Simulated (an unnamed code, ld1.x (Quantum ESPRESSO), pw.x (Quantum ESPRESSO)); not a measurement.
Au (Z = 79): does the TM potential hold in the solid?

```json
{
 "Element": "gold (Au)",
 "Generator": "ld1.x (Quantum ESPRESSO) 7.5",
 "Type": "norm-conserving Troullier–Martins (Kleinman–Bylander form)",
 "Functional": "LDA (PW92)",
 "Relativity": "scalar-relativistic",
 "Frozen core": "[Xe] 4f14",
 "Valence charge": "11",
 "Reference configuration": "5d10 6s0 6p0 (charge +1)",
 "Partial waves": "6s (bound, empty): rc 2.25 bohr; 5d (bound): rc 1.25 bohr; 6p (bound, empty): rc 2.86 bohr",
 "Local potential": "the p channel",
 "Core correction": "none"
}
```

Crystal test: bcc Au in pw.x 7.5, no spin, 14³ k-points, Fermi–Dirac smearing 0.01 Ry, cutoffs 110/440 Ry. The reference is all-electron LAPW (unnamed code) with the same functional, mesh and smearing; V0 and B0 come from Birch–Murnaghan fits to the pressures at five volumes. Errors are pseudo minus all-electron; Δ is the rms difference of the E(V) curves that follow from these fits, minima aligned, over ±6 % about the mean V0. Mesh and smearing are coarse, so the numbers serve the comparison and aren't converged zero-temperature values; the lattice is a test structure that the element need not adopt.

All-electron: a0 = 3.214 Å (V0 = 16.60 Å³/atom), B0 = 191.7 GPa.

Task: How far does the potential miss the all-electron equation of state?

Result: mean pressure error (GPa): +15.90. The pressure does not cross zero within the volumes sampled, so no fit is given. The largest radius (2.86 bohr) exceeds half the bond length (2.63 bohr), so the spheres overlap, which is one possible source of error among others. This is a poor potential for the solid.

```json
{"V (Å³/atom)": "15.767", "P all-electron (GPa)": "11.43", "P pseudo (GPa)": "31.24"}
{"V (Å³/atom)": "16.182", "P all-electron (GPa)": "5.24", "P pseudo (GPa)": "22.82"}
{"V (Å³/atom)": "16.597", "P all-electron (GPa)": "0.01", "P pseudo (GPa)": "15.66"}
{"V (Å³/atom)": "17.012", "P all-electron (GPa)": "-4.39", "P pseudo (GPa)": "9.57"}
{"V (Å³/atom)": "17.427", "P all-electron (GPa)": "-8.11", "P pseudo (GPa)": "4.40"}
```

Task: At the middle volume, how do free energy and pressure move when the wave cutoff is lowered (ecutrho kept at four times it)?

Result:

```csv
cutoff (Ry),shift of F (meV/atom),shift of P (GPa)
50,+164.0,-0.12
66,+79.8,-2.93
88,+3.2,-0.39
```

Input at the middle volume:

```
&control
  calculation='scf', prefix='x', pseudo_dir='./', outdir='./tmp', tstress=.true., disk_io='none'
/
&system
  ibrav=0, nat=1, ntyp=1, ecutwfc=110, ecutrho=440, nbnd=13,
  occupations='smearing', smearing='fd', degauss=0.01
/
&electrons
  conv_thr=1e-09, mixing_beta=0.4, electron_maxstep=70
/
ATOMIC_SPECIES
Au 1.0 Au.UPF
CELL_PARAMETERS angstrom
  -1.60690376 1.60690376 1.60690376
  1.60690376 -1.60690376 1.60690376
  1.60690376 1.60690376 -1.60690376
ATOMIC_POSITIONS crystal
Au 0.0000 0.0000 0.0000
K_POINTS automatic
14 14 14 0 0 0
```

```bash
pw.x < Au.scf.in > Au.scf.out
```

Lines of the output:

```
Message from routine setup:
     using ibrav=0 with symmetry is DISCOURAGED, use correct ibrav instead
     lattice parameter (alat)  =       5.2596  a.u.
     unit-cell volume          =     112.0021 (a.u.)^3
     number of electrons       =        11.00
     number of Kohn-Sham states=           13
     kinetic-energy cutoff     =     110.0000  Ry
     charge density cutoff     =     440.0000  Ry
     scf convergence threshold =      1.0E-09
     Exchange-correlation= PW
     number of k points=   104  Fermi-Dirac smearing, width (Ry)=  0.0100
     iteration #  1     ecut=   110.00 Ry     beta= 0.40
     total energy              =     -66.79197368 Ry
     estimated scf accuracy    <       1.22019659 Ry
     iteration #  2     ecut=   110.00 Ry     beta= 0.40
     total energy              =     -66.93966126 Ry
     estimated scf accuracy    <       0.03282454 Ry
     iteration #  3     ecut=   110.00 Ry     beta= 0.40
     total energy              =     -66.94601130 Ry
     estimated scf accuracy    <       0.00014556 Ry
     iteration #  4     ecut=   110.00 Ry     beta= 0.40
     total energy              =     -66.94601540 Ry
     estimated scf accuracy    <       0.00000960 Ry
     iteration #  5     ecut=   110.00 Ry     beta= 0.40
     total energy              =     -66.94601616 Ry
     estimated scf accuracy    <       0.00000005 Ry
     iteration #  6     ecut=   110.00 Ry     beta= 0.40
     total energy              =     -66.94601617 Ry
     estimated scf accuracy    <       0.00000002 Ry
     iteration #  7     ecut=   110.00 Ry     beta= 0.40
     the Fermi energy is    16.3290 ev
!    total energy              =     -66.94601617 Ry
     estimated scf accuracy    <          4.6E-11 Ry
     smearing contrib. (-TS)   =      -0.00110983 Ry
     The total energy is F=E-TS. E is the sum of the following terms:
     one-electron contribution =       8.81688612 Ry
     hartree contribution      =       7.22829629 Ry
     xc contribution           =     -10.48365309 Ry
     ewald contribution        =     -72.50643567 Ry
     convergence has been achieved in   7 iterations
          total   stress  (Ry/bohr**3)                   (kbar)     P=      156.59
     Message from routine punch:
     Nothing written, as per user request (disk_io='none')
```

The run at the middle volume (104 k-points, 7 iterations) took about 22 s on one core of a shared host (Neoverse-V2, 32 threads, 247 GiB, load 10).
